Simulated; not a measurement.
All numbers below come from an electronic-structure code, DFT PBE, scalar-relativistic, plane waves, PAW. All cells share a 420 eV cutoff and Γ-centred k meshes spaced at most about 0.3 Å⁻¹ (about 0.25 or finer for metals, 2π included). No spin polarisation.

All energies are static (0 K, no zero-point motion).

**Question.** Order these relaxed structures of Pt2Cl by energy, lowest first, with the energy over the lowest of them.
A.

```
CELL_PARAMETERS angstrom
2.80000 0.00000 0.00000
-1.40000 2.42487 0.00000
0.00000 0.00000 7.46037
ATOMIC_POSITIONS crystal
Pt 0.00000 0.00000 0.32934
Pt 0.00000 0.00000 0.67066
Cl 0.00000 0.00000 0.00000
```

B.

```
CELL_PARAMETERS angstrom
1.42510 0.82278 7.10551
-1.42510 0.82278 7.10551
0.00000 -1.64556 7.10551
ATOMIC_POSITIONS crystal
Pt 0.61283 0.61283 0.61283
Pt 0.38717 0.38717 0.38717
Cl 0.50000 0.50000 0.50000
```

C.

```
CELL_PARAMETERS angstrom
-1.64055 1.64055 5.27279
1.64055 -1.64055 5.27279
1.64055 1.64055 -5.27279
ATOMIC_POSITIONS crystal
Pt 0.69530 0.69530 0.00000
Pt 0.30470 0.30470 0.00000
Cl 0.00000 0.00000 0.00000
```

D.

```
CELL_PARAMETERS angstrom
4.62886 0.00000 0.00000
-2.31443 4.00871 0.00000
0.00000 0.00000 2.80362
ATOMIC_POSITIONS crystal
Pt 0.33333 0.66667 0.50000
Pt 0.66667 0.33333 0.50000
Cl 0.00000 0.00000 0.00000
```

**Answer.** A (0 meV/atom), B (28 meV/atom), C (366 meV/atom), D (538 meV/atom). Forms: A P6/mmm; B R-3m; C I4/mmm; D P6/mmm. Counting Cl atoms around Pt (those within 1.25 times the shortest such distance or 1.15 times the sum of covalent radii; the shortest distance is added where it is long for a bond): A has Pt 1; B has Pt 1; C has Pt 5 from 3.1 Å; D has Pt 6 from 3.0 Å. Origin: A, C and D, invented; B, invented, then shaken at random and relaxed again. Even the lowest of the cells shown lies +0.21 eV/atom against the elements.

The k mesh leaves some 4 meV/atom of noise in the energy of each metallic cell. Spin–orbit coupling, which can matter for Pt, is left out. In P6/mmm at 16.9 Å³/atom, R-3m, I4/mmm, P6/mmm at 17.3 Å³/atom an odd number of electrons in the primitive cell allows no gap without spin; a larger cell or a magnetic state could open one. A magnetic state wasn't ruled out in cells without spin, among them P6/mmm at 16.9 Å³/atom, R-3m, I4/mmm, P6/mmm at 17.3 Å³/atom. Cells relaxed within their symmetry can be saddle points. Some types were kept out of the candidates beforehand, so the set may lack a known form.
